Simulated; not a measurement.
Method: DFT PBE, scalar-relativistic, plane waves, PAW. Settings: cutoff 420 eV, Γ-centred meshes spaced at most about 0.3 Å⁻¹, and about 0.25 Å⁻¹ or finer for metals (2π included), Gaussian smearing. No spin polarisation.

Each guess is relaxed in cell and atoms at zero pressure, on a coarse mesh first where it starts far from rest and then on a converged one. The steps can't lower the symmetry of the start, but it can rise. Energies are static (0 K, no zero-point motion).

Two unrelaxed guesses for Si2As2O:

A.

```xyz
5
Lattice="3.5582 0.0000 0.0000 -1.7791 3.0815 0.0000 0.0000 0.0000 7.8668" Properties=species:S:1:pos:R:3 pbc="T T T"
Si    0.0000    0.0000    5.0214
Si    0.0000    0.0000    2.8453
As    0.0000    0.0000    6.5967
As    0.0000    0.0000    1.2701
O     0.0000    0.0000    3.9334
```

B.

```xyz
5
Lattice="-2.0038 2.0038 4.8810 2.0038 -2.0038 4.8810 2.0038 2.0038 -4.8810" Properties=species:S:1:pos:R:3 pbc="T T T"
Si    2.0038    0.0000    2.4405
Si    0.0000    2.0038    2.4405
As    0.0000    0.0000    3.7111
As    0.0000    0.0000    6.0509
O     0.0000    0.0000    0.0000
```

Task: Where do they end, and which end is lower?

Result: A ends lower, by 0.54 eV/atom. A: P6/mmm at 17.3 Å³/atom → P6/mmm at 17.1 Å³/atom; B: I4/mmm at 15.7 Å³/atom → I4/mmm at 17.2 Å³/atom. Counting As or Si atoms around O (for each partner element, those within 1.25 times its shortest distance or 1.15 times the sum of covalent radii, where it is the nearest in units of that sum or under 1.3), the end of A and the end of B both have O 2. End of A. Conventional cell: a = 2.781 Å, c = 12.755 Å. Around Si lie 1 O at 1.65 Å and 1 As at 2.58 Å; As has 1 Si at 2.58 Å and 6 As at 2.78 Å; around O lie 2 Si at 1.65 Å. End of B. Conventional cell: a = 5.147 Å, c = 6.507 Å. Si is surrounded by 4 As at 2.59 Å; around As lie 1 O at 1.92 Å and 4 Si at 2.59 Å; O is surrounded by 2 As at 1.92 Å.

Ends held by symmetry can be saddle points. No dispersion correction is applied, so the spacing and binding between layers, chains or molecules are poorly described (P6/mmm), and this can change margins and order among such cells.
